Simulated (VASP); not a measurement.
# CF4 in VASP: notebook, part 2 of 2

VASP 6.6.1. The steps go on from the part before.

### 7 Single point, r2SCAN+rVV10

INCAR reads:

```
PREC = Accurate ; ENCUT = 400
EDIFF = 1E-6 ; ISMEAR = 0
SIGMA = 0.01 ; LREAL = False
LASPH = True ; NELM = 100
ALGO = Normal ; ISIF = 2
LWAVE = False ; LCHARG = False
METAGGA = R2SCAN ; LMIXTAU = True
LUSE_VDW = True ; IVDW_NL = 2
BPARAM = 11.95 ; CPARAM = 0.0093
ISYM = 0
```

KPOINTS reads:

```
regular mesh
0
Gamma
  1 1 1
```

POSCAR reads:

```
CF4                                     
1.0
   12.5430149288      0.0000000000      0.0000000000
    0.0000000000     13.0430149288      0.0000000000
    0.0000000000      0.0000000000     13.5430149288
  C               F             
     1     4
Selective dynamics
Direct
     0.4999999938000030    0.5038334516000020    0.5000000197999981   F   F   F
     0.4108550884694914    0.4697829927484808    0.4556695969359835   T   T   T
     0.4803397293119593    0.5202988281619083    0.5963033376919246   T   T   T
     0.5775192676855397    0.4332963784765294    0.4906425858729055   T   T   T
     0.5312876543123739    0.5919520174300607    0.4573850559088912   T   T   T
```

Potentials or basis: VASP PAW PBE potentials, release 64 (C, F).

Launch:

```sh
cat potpaw_PBE.64/C/POTCAR potpaw_PBE.64/F/POTCAR > POTCAR
mpirun -np 1 vasp_gam > vasp.out
```

OUTCAR:

```text
PREC = Accurate
   ENCUT = 400
   EDIFF = 1E-6
   ISMEAR = 0
   LREAL = False
   LASPH = True
   NELM = 100
   ISIF = 2
   METAGGA = R2SCAN
   IVDW_NL = 2
   BPARAM = 11.95
   ISYM = 0

 ion  position               nearest neighbor table
   1  0.500  0.504  0.500-   4 1.34   2 1.34   3 1.34   5 1.34
   2  0.411  0.470  0.456-   1 1.34
   3  0.480  0.520  0.596-   1 1.34
   4  0.578  0.433  0.491-   1 1.34
   5  0.531  0.592  0.457-   1 1.34

IMPORTANT INFORMATION: All symmetrisations will be switched off!
NOSYMM: (Re-)initialisation of all symmetry stuff for point group C_1.

----------------------------------------------------------------------------------------

                                     Primitive cell

  volume of cell :    2215.6201

  direct lattice vectors                    reciprocal lattice vectors
    12.543014929  0.000000000  0.000000000     0.079725649  0.000000000  0.000000000
     0.000000000 13.043014929  0.000000000     0.000000000  0.076669390  0.000000000
     0.000000000  0.000000000 13.543014929     0.000000000  0.000000000  0.073838802

[... 118 lines left out ...]

 val. band max:      -10.8713952968   @ k =   0.0000   0.0000   0.0000
 cond. band min:       0.0260782886   @ k =   0.0000   0.0000   0.0000
 fundamental gap:     10.8974735854
 Fermi energy:       -10.7757307441

 k-point     1 :       0.0000    0.0000    0.0000
  band No.  band energies     occupation
      1     -36.2089      2.00000
      2     -33.3188      2.00000
      3     -33.3187      2.00000
      4     -33.3185      2.00000
      5     -18.9453      2.00000
      6     -16.2524      2.00000
[... 12 lines left out ...]
     19       0.9031      0.00000
     20       0.9605      0.00000

------------------------ aborting loop because EDIFF is reached ----------------------------------------

  FORCE on cell =-STRESS in cart. coord.  units (eV):
  Direction    XX          YY          ZZ          XY          YZ          ZX
  --------------------------------------------------------------------------------------
  -------------------------------------------------------------------------------------
  Total       -5.5198494     -5.5845399     -5.5605239     -0.0001715      0.0006390     -0.0012756
  in kB       -3.9915587     -4.0383383     -4.0209716     -0.0001240      0.0004621     -0.0009225
  external PRESSURE =      -4.0169562 kB  Pullay stress =       0.0000000 kB

 VOLUME and BASIS-vectors are now :
 -----------------------------------------------------------------------------
  energy-cutoff  :      400.00
  volume of cell :     2215.62
      direct lattice vectors                 reciprocal lattice vectors
    12.543014929  0.000000000  0.000000000     0.079725649  0.000000000  0.000000000
     0.000000000 13.043014929  0.000000000     0.000000000  0.076669390  0.000000000
     0.000000000  0.000000000 13.543014929     0.000000000  0.000000000  0.073838802

 POSITION                                       TOTAL-FORCE (eV/Angst)
 -----------------------------------------------------------------------------------
      6.27151      6.57151      6.77151         0.000420      0.000591      0.004863
      5.15336      6.12739      6.17114         0.492705      0.195305      0.269545
      6.02491      6.78627      8.07575         0.116782     -0.091101     -0.572872
      7.24383      5.65149      6.64478        -0.429318      0.401012      0.052677
      6.66395      7.72084      6.19437        -0.180588     -0.505807      0.245787
 -----------------------------------------------------------------------------------
    total drift:                               -0.004492      0.010610     -0.025865

  FREE ENERGIE OF THE ION-ELECTRON SYSTEM (eV)
  ---------------------------------------------------
  free  energy   TOTEN  =       -30.5670019974 eV

  energy  without entropy=      -30.5670019974  energy(sigma->0) =      -30.56700200
```

OSZICAR:

```text
N       E                     dE             d eps       ncg     rms          rms(c)
DAV:   1     0.374592277998E+03    0.37459E+03   -0.87300E+03    56   0.800E+02
DAV:   2     0.137595936286E+03   -0.23700E+03   -0.22826E+03    64   0.198E+02
DAV:   3     0.889502927982E+00   -0.13671E+03   -0.12704E+03    64   0.111E+02
[... 34 lines left out ...]
DAV:  38    -0.305669633538E+02   -0.28096E-04   -0.30304E-06    40   0.226E-02    0.200E-03
DAV:  39    -0.305669749556E+02   -0.11602E-04   -0.26981E-06    24   0.221E-02    0.198E-03
DAV:  40    -0.305669999114E+02   -0.24956E-04   -0.78560E-06    44   0.278E-02    0.197E-03
DAV:  41    -0.305670027933E+02   -0.28818E-05   -0.78558E-07    32   0.122E-02    0.179E-03
DAV:  42    -0.305670019974E+02    0.79585E-06   -0.66568E-07    24   0.105E-02
   1 F= -.30567002E+02 E0= -.30567002E+02  d E =-.204757E-41
```

Wall time 32 min (1 thread of AMD EPYC 9R45 (Zen 5), shared host); peak memory 3.7 GiB.

Results:

| Property | Result |
| --- | --- |
| Free energy | -30.5670 eV |
| Largest force | 0.595 eV/Å |
| Gap between the frontier levels | 10.90 eV |

Forces in eV/Å, atoms in the order of the input:
```
C    0.000  0.001  0.005
F    0.493  0.195  0.270
F    0.117 -0.091 -0.573
F   -0.429  0.401  0.053
F   -0.181 -0.506  0.246
```

Caveat: the cutoff is under 1.25 times the usual one of these potentials, so pressure, stress and relaxed cells hold a basis-set (Pulay) error; the PAW data sets were made with another functional, which shifts forces and pressure a little. r2SCAN opens gaps a little over a GGA but as a rule still falls short of measured ones.

### 8 Overview

```csv
task,level,cell,atoms held fixed (from 0),gap on the mesh (eV),largest force (eV/Å)
relaxation of the atoms,PBE+D3(BJ),atoms relaxed,[0],9.94,-
vibrations by finite differences,PBE+D3(BJ),as given,-,-,-
single point,PBE,as given,-,9.93,-
single point,RPBE,as given,-,9.77,0.37
single point,RPBE+D3(BJ),as given,-,9.77,0.33
single point,r2SCAN+rVV10,as given,-,10.90,0.59
```

Alike in all rows: potentials or basis VASP PAW PBE potentials, release 64 (C, F); no spin polarisation; k mesh 1 × 1 × 1; cutoff (eV) 400; smearing gaussian 0.01 eV.

On the cell as given the gap runs from 9.77 eV (RPBE) to 10.90 eV (r2SCAN+rVV10).

Caveats: the cutoff is under 1.25 times the usual one of these potentials, so pressure, stress and relaxed cells hold a basis-set (Pulay) error; the PAW data sets were made with another functional, which shifts forces and pressure a little (some runs); some modes are imaginary (some runs).

Total energies depend on the potentials used, so only differences within one code and one set of settings carry meaning.
